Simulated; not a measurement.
# Li in Ni(111), 2x2: scattering by a point defect, part 2 of 3

How strong a scatterer is Li in Ni(111), 2x2, and does relaxation matter?

unnamed code; plane-wave DFT, PBE, PAW files, collinear spin; ballistic transport by layer matching (Landauer), zero bias; PAW set soft_1 (the session's first sound run).

So far: The structure; Transmission at ideal sites.

### Step 2. Transmission at ideal sites (continued)

ELF of down spins in the ca plane at fractional y = 0.038, with atoms of Ni and Li within 0.2 Å of it. It is the smooth field of the valence electrons, not physical close to the nuclei.

Ten even steps from '0' (0.06) to '9' (0.96), each cell a mean:
```
22211111211111222232148511222222223311796113
12212541122222222221159611221122222221342122
12212531121111222222123212111112111121111121
12211111211211221122111122112112111112222211
22211112114521211112221221122112111121111121
22222222114521221112100011111112111221353122
22211111211111222222002002221122222311797113
12212321221112222232039402332222222311585112
12213641122222222232014102211112111221121121
12212321211111222222100011111112111122111211
22211111212321221112211221122112111112111221
22222222115621211112211122111112111121121122
22211112112311221122112112111112222211585113
```
Columns run along c (16.0 Å, from fractional 0.14 to 0.86 of the cell), rows up along a (5.0 Å). Atoms in or near the plane, at fractional coordinates: Li at (0.50, 0.42), Ni at (0.50, 0.92), Ni at (0.77, 0.46), Ni at (0.77, 0.96).

Valence density in the ca plane at fractional y = 0.038, with atoms of Ni and Li within 0.2 Å of it. It is the smooth field of the valence electrons, not physical close to the nuclei.

Ten steps, logarithmic in the rise over the least value, from '0' (0 e/Å³) to '9' (47 e/Å³), each cell a mean:
```
00002321011110000000268730000000000003897300
00014652000000000000269730000000000002564100
10014652000100000000145410011100011000121000
00012321013320000000011100133210122100000001
00000100025641001000000000134210111000121000
00000000035641000000000000122100010001575200
00001211013320000000013100000000000003798300
00013542000100000000035300000000000002786200
00025752000000000000024200011000000001342100
00013541001210000000000000123100111100010001
00001210024531000000000000144210122100010001
00000000136741001000001000133100011001243100
00000000024531000000124310011000000002687300
```
Columns run along c (16.0 Å, from fractional 0.14 to 0.86 of the cell), rows up along a (5.0 Å). Atoms in or near the plane, at fractional coordinates: Li at (0.50, 0.42), Ni at (0.50, 0.92), Ni at (0.77, 0.46), Ni at (0.77, 0.96).

Nearest the Fermi level spin up passes 2.39 of 2.60 channels of the lower lead and spin down 4.50 of 6.93.

### Step 3. Resistance at ideal sites

This step: plane-wave DFT, PBE, PAW files, collinear spin; ballistic transport by layer matching (Landauer), zero bias; area resistance of the defect plane and resistivity an atomic per cent; PAW set soft_1.

This step gave:

```
area resistance                                                                                 : 0.1322 fΩ m²
T over the leads' mean channel count                                                            : 0.7248
spin asymmetry γ                                                                                : 0.4002 (R down - R up) / (R down + R up)
resistivity per at.% scaled from this dense plane, with the factor 3/4 for isotropic scattering : 1.950 µΩ cm
```

Averaged over the energies near the Fermi level, 72.5 % of the channels pass, which makes 0.132 fΩ m².

By hand, with means over the energies near the Fermi level: RA per spin = A (h/e²)(1/T − ½[1/N₁ + 1/N₂]); spin up: 21.51×10⁻²⁰ m² × 25 813 Ω × (1/2.369 − ½[1/2.576 + 1/2.576]) = 0.189 fΩ m²; spin down: 21.51×10⁻²⁰ m² × 25 813 Ω × (1/4.398 − ½[1/6.759 + 1/6.759]) = 0.441 fΩ m². The spins conduct in parallel, so 1/RA = 1/0.189 + 1/0.441 and RA = 0.132 fΩ m²; γ = (0.441 − 0.189)/(0.441 + 0.189) = 0.4.

### Step 4. Relaxing the neighbours

The neighbours of the defect are let go while the lead's layers stay on their sites, since a lead must repeat to 0.01 Å.

This step: plane-wave DFT, PBE, PAW files, collinear spin; relaxation with the lead's layers held; PAW set soft_1.

Input file input.yaml:

```yaml
crystal:
  lattice:
    - [4.9836885938, 0.0, 0.0]
    - [-2.4918442969, 4.3160009268, 0.0]
    - [-1.2459221485, 0.7193334878, 22.3804058349]
  atoms:
    - { symbol: Ni, position: [0.0075757576, 0.9924242424, 0.0454545455], spin: 1.0 }
    - { symbol: Ni, position: [0.0075757576, 0.4924242424, 0.0454545455], spin: 1.0 }
    - { symbol: Ni, position: [0.5075757576, 0.9924242424, 0.0454545455], spin: 1.0 }
    - { symbol: Ni, position: [0.5075757576, 0.4924242424, 0.0454545455], spin: 1.0 }
    - { symbol: Ni, position: [0.1893939394, 0.3106060606, 0.1363636364], spin: 1.0 }
    - { symbol: Ni, position: [0.1893939394, 0.8106060606, 0.1363636364], spin: 1.0 }
    - { symbol: Ni, position: [0.6893939394, 0.3106060606, 0.1363636364], spin: 1.0 }
    - { symbol: Ni, position: [0.6893939394, 0.8106060606, 0.1363636364], spin: 1.0 }
    - { symbol: Ni, position: [0.3712121212, 0.1287878788, 0.2272727273], spin: 1.0 }
    - { symbol: Ni, position: [0.3712121212, 0.6287878788, 0.2272727273], spin: 1.0 }
    - { symbol: Ni, position: [0.8712121212, 0.1287878788, 0.2272727273], spin: 1.0 }
    - { symbol: Ni, position: [0.8712121212, 0.6287878788, 0.2272727273], spin: 1.0 }
    - { symbol: Ni, position: [0.053030303, 0.946969697, 0.3181818182], spin: 1.0 }
    - { symbol: Ni, position: [0.053030303, 0.446969697, 0.3181818182], spin: 1.0 }
    - { symbol: Ni, position: [0.553030303, 0.946969697, 0.3181818182], spin: 1.0 }
    - { symbol: Ni, position: [0.553030303, 0.446969697, 0.3181818182], spin: 1.0 }
    - { symbol: Ni, position: [0.2348484848, 0.2651515152, 0.4090909091], spin: 1.0 }
    - { symbol: Ni, position: [0.2348484848, 0.7651515152, 0.4090909091], spin: 1.0 }
    - { symbol: Ni, position: [0.7348484848, 0.2651515152, 0.4090909091], spin: 1.0 }
    - { symbol: Ni, position: [0.7348484848, 0.7651515152, 0.4090909091], spin: 1.0 }
    - { symbol: Li, position: [0.4166666667, 0.0833333333, 0.5] }
    - { symbol: Ni, position: [0.4166666667, 0.5833333333, 0.5], spin: 1.0 }
    - { symbol: Ni, position: [0.9166666667, 0.0833333333, 0.5], spin: 1.0 }
    - { symbol: Ni, position: [0.9166666667, 0.5833333333, 0.5], spin: 1.0 }
    - { symbol: Ni, position: [0.0984848485, 0.9015151515, 0.5909090909], spin: 1.0 }
    - { symbol: Ni, position: [0.0984848485, 0.4015151515, 0.5909090909], spin: 1.0 }
    - { symbol: Ni, position: [0.5984848485, 0.9015151515, 0.5909090909], spin: 1.0 }
    - { symbol: Ni, position: [0.5984848485, 0.4015151515, 0.5909090909], spin: 1.0 }
    - { symbol: Ni, position: [0.2803030303, 0.2196969697, 0.6818181818], spin: 1.0 }
    - { symbol: Ni, position: [0.2803030303, 0.7196969697, 0.6818181818], spin: 1.0 }
    - { symbol: Ni, position: [0.7803030303, 0.2196969697, 0.6818181818], spin: 1.0 }
    - { symbol: Ni, position: [0.7803030303, 0.7196969697, 0.6818181818], spin: 1.0 }
    - { symbol: Ni, position: [0.4621212121, 0.0378787879, 0.7727272727], spin: 1.0 }
    - { symbol: Ni, position: [0.4621212121, 0.5378787879, 0.7727272727], spin: 1.0 }
    - { symbol: Ni, position: [0.9621212121, 0.0378787879, 0.7727272727], spin: 1.0 }
    - { symbol: Ni, position: [0.9621212121, 0.5378787879, 0.7727272727], spin: 1.0 }
    - { symbol: Ni, position: [0.1439393939, 0.8560606061, 0.8636363636], spin: 1.0 }
    - { symbol: Ni, position: [0.1439393939, 0.3560606061, 0.8636363636], spin: 1.0 }
    - { symbol: Ni, position: [0.6439393939, 0.8560606061, 0.8636363636], spin: 1.0 }
    - { symbol: Ni, position: [0.6439393939, 0.3560606061, 0.8636363636], spin: 1.0 }
    - { symbol: Ni, position: [0.3257575758, 0.1742424242, 0.9545454545], spin: 1.0 }
    - { symbol: Ni, position: [0.3257575758, 0.6742424242, 0.9545454545], spin: 1.0 }
    - { symbol: Ni, position: [0.8257575758, 0.1742424242, 0.9545454545], spin: 1.0 }
    - { symbol: Ni, position: [0.8257575758, 0.6742424242, 0.9545454545], spin: 1.0 }
magnetization:
  spin_polarized: true
kpoints:
  mp_grid: { grid: [5, 5, 1] }
hamiltonian:
  xc: pbe
  pseudopotentials: { kind: paw, paw: { folder: soft_1 } }
scf:
  occupations: { method: fermi_dirac, width: 0.1 }
relax:
  f_tol: 0.03
  max_steps: 40
  constraints:
    - { sites: [0, 1, 2, 3, 4, 5, 6, 7, 8, 9, 10, 11, 32, 33, 34, 35, 36, 37, 38, 39, 40, 41, 42, 43] }
```

Run with:

```console
$ dft run input.yaml --threads 4 --pin off --max-ram 15360MiB --backend cpu --events-out ev --progress --plain --runs-dir out
```

Numbers of over 12 decimals in the logs are rounded to 6 here.

Log:

```text
[...]
Crystal: 44 atoms, lattice volume = 481.394 Å³
Basis set: ecut = 420 eV, 9399 PW (Γ), exchange–correlation on 72×72×300 points (8 copies of the dense FFT grid, shifted against one another)
Bands: 492, of which v1, the nominal top of the filled ones, is band 389 counted from 1 (388 counted from 0)
Symmetry: 4 space group operations
[...]
k-points: 9 of 25
[...]
Starting moments: Σ|m| = 43 μB on 43 of 44 sites
[...]
SCF iter   1: F=—  HF=-251291.971860 eV  |F-HF|=—  |Δ(HF+E_count)|=         —  Δρ=8.03e-2 (↑3.97e-2 ↓8.03e-2)  dr2=5.87e2  dr2_m=2.64e0  M=38.257 μB ∫|m|=40.827 μB  β_m=0.30  ethr=3.10e-3  ⟨swp⟩=4.7  Hψ=27116  notcnv=0  defer=436
[...]
SCF iter  21: F=-251314.146279 eV  HF=-251314.146299 eV  |F-HF|=2.06e-5  |Δ(HF+E_count)|=   2.11e-7  Δρ=2.27e-5 (↑2.47e-6 ↓2.27e-5)  dr2=2.08e-5  dr2_m=4.81e-7  M=28.179 μB ∫|m|=31.973 μB  ethr=2.55e-9  ⟨swp⟩=2.1  Hψ=15939  notcnv=0
SCF 1 converged in 21 iterations: F = -251314.146279 eV  dr2 = 2.08e-5
[...]
relax step   1: F+E_penalty+E_count = -251314.14627868 eV  Δ(F+E_penalty+E_count) = +0.000e0 eV  max|allowed force component| = 2.602e-1 eV/Å  Δτ_max = 0.0000 Å  (21 SCF iters, dr2 threshold 2.25e-5 eV, accepted)
[...]
Starting moments: Σ|m| = 43 μB on 43 of 44 sites; this step starts from the density that it was given
[...]
iter 1 solved again at ethr=9.53e-8 eV; its pass at ethr=3.10e-3 eV (dr2=7.40e-4 eV) is discarded
[...]
SCF iter   9: F=-251314.153057 eV  HF=-251314.153061 eV  |F-HF|=3.38e-6  |Δ(HF+E_count)|=   3.16e-8  Δρ=1.15e-5 (↑2.91e-6 ↓1.15e-5)  dr2=3.42e-6  dr2_m=8.49e-8  M=28.179 μB ∫|m|=31.973 μB  ethr=4.79e-11  ⟨swp⟩=2.1  Hψ=15934  notcnv=0
SCF 2 converged in 9 iterations: F = -251314.153057 eV  dr2 = 3.42e-6
relax step   2: F+E_penalty+E_count = -251314.15305724 eV  Δ(F+E_penalty+E_count) = -6.779e-3 eV  max|allowed force component| = 1.826e-1 eV/Å  Δτ_max = 0.0092 Å  (9 SCF iters, dr2 threshold 4.23e-6 eV, accepted)
SCF iter   1: F=—  HF=-251314.160195 eV  |F-HF|=—  |Δ(HF+E_count)|=         —  Δρ=7.15e-4 (↑4.89e-4 ↓7.15e-4)  dr2=5.10e-3  dr2_m=8.44e-4  M=28.181 μB ∫|m|=31.975 μB  β_m=0.65  ethr=4.82e-6  ⟨swp⟩=4.9  Hψ=19252  notcnv=0  defer=1175
[...]
SCF iter  11: F=-251314.159829 eV  HF=-251314.159829 eV  |F-HF|=2.87e-7  |Δ(HF+E_count)|=   2.52e-8  Δρ=3.91e-6 (↑7.39e-7 ↓3.91e-6)  dr2=2.97e-7  dr2_m=1.19e-8  M=28.177 μB ∫|m|=31.972 μB  ethr=3.58e-11  ⟨swp⟩=1.1  Hψ=17812  notcnv=0
SCF 3 converged in 11 iterations: F = -251314.159829 eV  dr2 = 2.97e-7
[...]
relax step   3: F+E_penalty+E_count = -251314.15982920 eV  Δ(F+E_penalty+E_count) = -6.772e-3 eV  max|allowed force component| = 2.795e-2 eV/Å  Δτ_max = 0.0182 Å  (11 SCF iters, dr2 threshold 2.09e-6 eV, accepted)
[...]
SCF iter   6: F=-251314.159829 eV  HF=-251314.159829 eV  |F-HF|=1.27e-8  |Δ(HF+E_count)|=   1.11e-9  Δρ=4.94e-7 (↑1.09e-7 ↓4.94e-7)  dr2=1.26e-8  dr2_m=1.67e-10  M=28.177 μB ∫|m|=31.972 μB  ethr=1.00e-12  ⟨swp⟩=1.0  Hψ=17784  notcnv=0
SCF 4 converged in 6 iterations: F = -251314.159829 eV  dr2 = 1.26e-8
relax step   4: F+E_penalty+E_count = -251314.15982947 eV  Δ(F+E_penalty+E_count) = -2.716e-7 eV  max|allowed force component| = 2.796e-2 eV/Å  Δτ_max = 0.0000 Å  (6 SCF iters, accepted)
SCF converged after 6 iterations
Magnetization: 28.1772 μB (402.5886 up, 374.4114 down)
Absolute magnetization: 32.0130 μB (∫|ρ↑−ρ↓|, with the PAW one-centre terms)
[...]
Per-site moments (μB) at R_I (Å): [(0.706114, 1.027886), (0.704588, 1.027886), (0.707586, 1.027886), (0.706114, 1.027886), (0.708534, 1.027886), (0.707748, 1.027886), (0.707748, 1.027886), (0.698436, 1.027886), (0.702235, 1.027886), (0.709483, 1.021826), (0.709483, 1.021826), (0.709524, 1.021532), (0.697005, 1.024357), (0.722694, 1.021532), (0.696480, 1.024325), (0.697005, 1.024357), (0.670486, 1.021781), (0.669393,  [...]
Free energy (F): -251314.159829 eV
[...]
Internal energy: -251311.992357 eV  (E = F + TS)
E sigma→0 (E₀):  -251313.076093 eV
Entropy (-TS):   -2.167472 eV (-49.261 meV/atom)
Fermi energy:    17.461725 eV
[...]
--- Forces (eV/Å), atoms counted from 1 ---
  atom   1  Ni     0.00093643     0.00166989    -0.00023703
  atom   2  Ni     0.00130711    -0.00075466     0.00049564
  atom   3  Ni     0.00020530    -0.00011853     0.00130386
  atom   4  Ni    -0.00097795    -0.00164591    -0.00023703
  atom   5  Ni     0.00238368    -0.00137622    -0.00291571
  atom   6  Ni    -0.00142861     0.00293793    -0.00464760
  atom   7  Ni    -0.00325863    -0.00023175    -0.00464760
  atom   8  Ni     0.00090788    -0.00052417     0.01243942
  atom   9  Ni    -0.00202696     0.00117027     0.02290838
  atom  10  Ni     0.01166741     0.00625213    -0.02188973
  atom  11  Ni     0.00041921    -0.01323034    -0.02188973
  atom  12  Ni    -0.01153668     0.00666070    -0.02088573
  atom  13  Ni    -0.00436171    -0.00202036     0.00492334
  atom  14  Ni     0.00171348    -0.00098928    -0.00433634
  atom  15  Ni     0.00513646    -0.00296553     0.00568213
  atom  16  Ni    -0.00043117     0.00478754     0.00492334
  atom  17  Ni     0.00574409    -0.00331635     0.00801520
  atom  18  Ni    -0.00126881     0.00651007     0.01052466
  atom  19  Ni    -0.00627229    -0.00215621     0.01052466
  atom  20  Ni     0.00240346    -0.00138764     0.02796161
  atom  21  Li     0.00000000     0.00000000     0.00000000
  atom  22  Ni     0.00000000     0.00000000     0.00000000
  atom  23  Ni     0.00000000    -0.00000000     0.00000000
  atom  24  Ni     0.00000000     0.00000000     0.00000000
  atom  25  Ni     0.00627229     0.00215621    -0.01052466
  atom  26  Ni    -0.00240346     0.00138764    -0.02796161
  atom  27  Ni    -0.00574409     0.00331635    -0.00801520
  atom  28  Ni     0.00126881    -0.00651007    -0.01052466
  atom  29  Ni    -0.00513646     0.00296553    -0.00568213
  atom  30  Ni     0.00043117    -0.00478754    -0.00492334
  atom  31  Ni     0.00436171     0.00202036    -0.00492334
  atom  32  Ni    -0.00171348     0.00098928     0.00433634
  atom  33  Ni     0.00202696    -0.00117027    -0.02290838
  atom  34  Ni    -0.01166741    -0.00625213     0.02188973
  atom  35  Ni    -0.00041921     0.01323034     0.02188973
  atom  36  Ni     0.01153668    -0.00666070     0.02088573
  atom  37  Ni     0.00325863     0.00023175     0.00464760
  atom  38  Ni    -0.00090788     0.00052417    -0.01243942
  atom  39  Ni    -0.00238368     0.00137622     0.00291571
  atom  40  Ni     0.00142861    -0.00293793     0.00464760
  atom  41  Ni    -0.00020530     0.00011853    -0.00130386
  atom  42  Ni     0.00097795     0.00164591     0.00023703
  atom  43  Ni    -0.00093643    -0.00166989     0.00023703
  atom  44  Ni    -0.00130711     0.00075466    -0.00049564
  max |Σ_I F_I| component: 8.35e-18 eV/Å
--- Relaxed structure (4 steps of the walk, 4 accepted, 0 SCFs on fresh bases) ---
  F+E_penalty+E_count = -251314.15982947 eV   max|allowed force component| = 2.796e-2 eV/Å
  atoms:
    - { symbol: Ni, position: [0.00757576, 0.992424, 0.0454545455] }
    - { symbol: Ni, position: [0.00757576, 0.492424, 0.0454545455] }
    - { symbol: Ni, position: [0.507576, 0.992424, 0.0454545455] }
    - { symbol: Ni, position: [0.507576, 0.492424, 0.0454545455] }
    - { symbol: Ni, position: [0.189394, 0.310606, 0.1363636364] }
    - { symbol: Ni, position: [0.189394, 0.810606, 0.136364] }
    - { symbol: Ni, position: [0.689394, 0.310606, 0.136364] }
    - { symbol: Ni, position: [0.689394, 0.810606, 0.1363636364] }
    - { symbol: Ni, position: [0.371212, 0.128788, 0.2272727273] }
    - { symbol: Ni, position: [0.371212, 0.628788, 0.227273] }
    - { symbol: Ni, position: [0.871212, 0.128788, 0.227273] }
    - { symbol: Ni, position: [0.871212, 0.628788, 0.227273] }
    - { symbol: Ni, position: [0.052760, 0.946908, 0.318326] }
    - { symbol: Ni, position: [0.052799, 0.447201, 0.317364] }
    - { symbol: Ni, position: [0.553074, 0.946926, 0.318312] }
    - { symbol: Ni, position: [0.553092, 0.447240, 0.318326] }
    - { symbol: Ni, position: [0.233740, 0.266260, 0.408624] }
    - { symbol: Ni, position: [0.233754, 0.763303, 0.408605] }
    - { symbol: Ni, position: [0.736697, 0.266246, 0.408605] }
    - { symbol: Ni, position: [0.734956, 0.765044, 0.410313] }
    - { symbol: Li, position: [0.416667, 0.083333, 0.5] }
    - { symbol: Ni, position: [0.416667, 0.583333, 0.5] }
    - { symbol: Ni, position: [0.916667, 0.083333, 0.5] }
    - { symbol: Ni, position: [0.916667, 0.583333, 0.5] }
    - { symbol: Ni, position: [0.096636, 0.900421, 0.591395] }
    - { symbol: Ni, position: [0.098377, 0.401623, 0.589687] }
    - { symbol: Ni, position: [0.599594, 0.900406, 0.591376] }
    - { symbol: Ni, position: [0.599579, 0.403364, 0.591395] }
    - { symbol: Ni, position: [0.280259, 0.219741, 0.681688] }
    - { symbol: Ni, position: [0.280241, 0.719427, 0.681674] }
    - { symbol: Ni, position: [0.780573, 0.219759, 0.681674] }
    - { symbol: Ni, position: [0.780534, 0.719466, 0.682636] }
    - { symbol: Ni, position: [0.462121, 0.037879, 0.7727272727] }
    - { symbol: Ni, position: [0.462121, 0.537879, 0.7727272727] }
    - { symbol: Ni, position: [0.962121, 0.037879, 0.7727272727] }
    - { symbol: Ni, position: [0.962121, 0.537879, 0.7727272727] }
    - { symbol: Ni, position: [0.143939, 0.856061, 0.8636363636] }
    - { symbol: Ni, position: [0.143939, 0.356061, 0.8636363636] }
    - { symbol: Ni, position: [0.643939, 0.856061, 0.8636363636] }
    - { symbol: Ni, position: [0.643939, 0.356061, 0.8636363636] }
    - { symbol: Ni, position: [0.325758, 0.174242, 0.9545454545] }
    - { symbol: Ni, position: [0.325758, 0.674242, 0.9545454545] }
    - { symbol: Ni, position: [0.825758, 0.174242, 0.9545454545] }
    - { symbol: Ni, position: [0.825758, 0.674242, 0.9545454545] }
```

Run time: 16 min. Hardware: 4 threads of Arm Neoverse V1, shared host; peak memory 6.2 GiB; 63 min of CPU time.

Step by step:

| step | energy less that of the first step (eV) | largest force component (eV/Å) |
| --- | --- | --- |
| 1 | 0.0000 | 0.2602 |
| 2 | -0.0068 | 0.1827 |
| 3 | -0.0136 | 0.0279 |
| 4 | -0.0136 | 0.0280 |

Forces are held to the 4 operations that the run works with; a distortion that breaks them can't arise in this run.

The atoms that moved most (Å):

| atom | dx | dy | dz | length |
| --- | --- | --- | --- | --- |
| Ni26 | 0.001 | 0.000 | -0.027 | 0.027 |
| Ni20 | -0.001 | 0.000 | 0.027 | 0.027 |
| Ni14 | -0.001 | 0.000 | -0.018 | 0.018 |
| Ni32 | 0.001 | 0.000 | 0.018 | 0.018 |
| Ni17 | -0.008 | 0.004 | -0.010 | 0.014 |
| Ni27 | 0.008 | -0.004 | 0.010 | 0.014 |
| Ni19 | 0.007 | 0.004 | -0.011 | 0.014 |
| Ni18 | 0.000 | -0.008 | -0.011 | 0.014 |

This step gave:

| Item | Value |
| --- | --- |
| free energy | -251314.1598 eV |
| energy at zero smearing | -251313.0761 eV |

The largest force component on a free atom ends at 0.028 eV/Å, under the tolerance of 0.03, after 4 steps.

(Part 2 of 3 ends here.)

[Logs are printed without paths, hosts, clocks, repeated set-up lines and the standing remarks that a program may print on its own settings, such as how far it seeks lower states.]

[Hosts, paths, dates, database ids (printed as entryN), source tags and the programs' standing remarks are cut or masked in the printed files.]
